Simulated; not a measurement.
Level of theory: DFT PBE, scalar-relativistic, plane waves, PAW. Settings: cutoff 420 eV, Γ-centred meshes spaced at most about 0.3 Å⁻¹, and about 0.25 Å⁻¹ or finer for metals (2π included), Gaussian smearing. No spin polarisation in the final relaxations.

All energies are static (0 K, no zero-point motion).

Compare these two cells of BeCdCu3, each relaxed at this level.

A.

```yaml
crystal:
  lattice:
    - [4.12719, 0.00000, 0.00000]
    - [0.00000, 4.12719, 0.00000]
    - [0.00000, 0.00000, 4.12719]
  atoms:
    - { symbol: Be, position: [0.00000, 0.00000, 0.00000] }
    - { symbol: Cd, position: [0.50000, 0.50000, 0.50000] }
    - { symbol: Cu, position: [0.50000, 0.00000, 0.00000] }
    - { symbol: Cu, position: [0.00000, 0.50000, 0.00000] }
    - { symbol: Cu, position: [0.00000, 0.00000, 0.50000] }
```

B.

```yaml
crystal:
  lattice:
    - [4.72699, 0.00000, 0.00000]
    - [-2.36350, 4.09370, 0.00000]
    - [0.00000, 0.00000, 4.74456]
  atoms:
    - { symbol: Be, position: [0.00000, 0.00000, 0.50000] }
    - { symbol: Cd, position: [0.00000, 0.00000, 0.00000] }
    - { symbol: Cu, position: [0.50000, 0.00000, 0.50000] }
    - { symbol: Cu, position: [0.50000, 0.50000, 0.50000] }
    - { symbol: Cu, position: [0.00000, 0.50000, 0.50000] }
```

Question: Which form is favoured at zero pressure, and by what margin per atom?

Answer: A is lower, by 91 meV/atom. A has the antiperovskite type, space group Pm-3m (No. 221), 14.1 Å³/atom and no gap on its mesh; B has space group P6/mmm (No. 191), 18.4 Å³/atom and no gap. Counting all near atoms (those within 1.25 times the shortest distance at each site; a plus sign parts nearer from farther groups), A has Be 6, Cd 12+8, Cu 2 and B has Be 8, Cd 2, Cu 6. The denser one is the lower, and pressure would at first widen the difference. Even the lower one lies +0.31 eV/atom against the reference forms of the elements (uncorrected), so neither is stable at this level. Both come from invented guesses.

Cells relaxed within their symmetry can be saddle points.

Run times: of two of the runs behind this (PBE cell relaxation; inputs of 5 atoms), the shorter took 42 s of wall time and the longer 1.7 min, on one thread of Arm Neoverse V1. Launch command: `dft run input.yaml --threads 1 --pin off --max-ram 2560MiB --backend cpu --events-out ev --progress --plain --runs-dir out`. The hosts were shared with other jobs. The program was a development build.
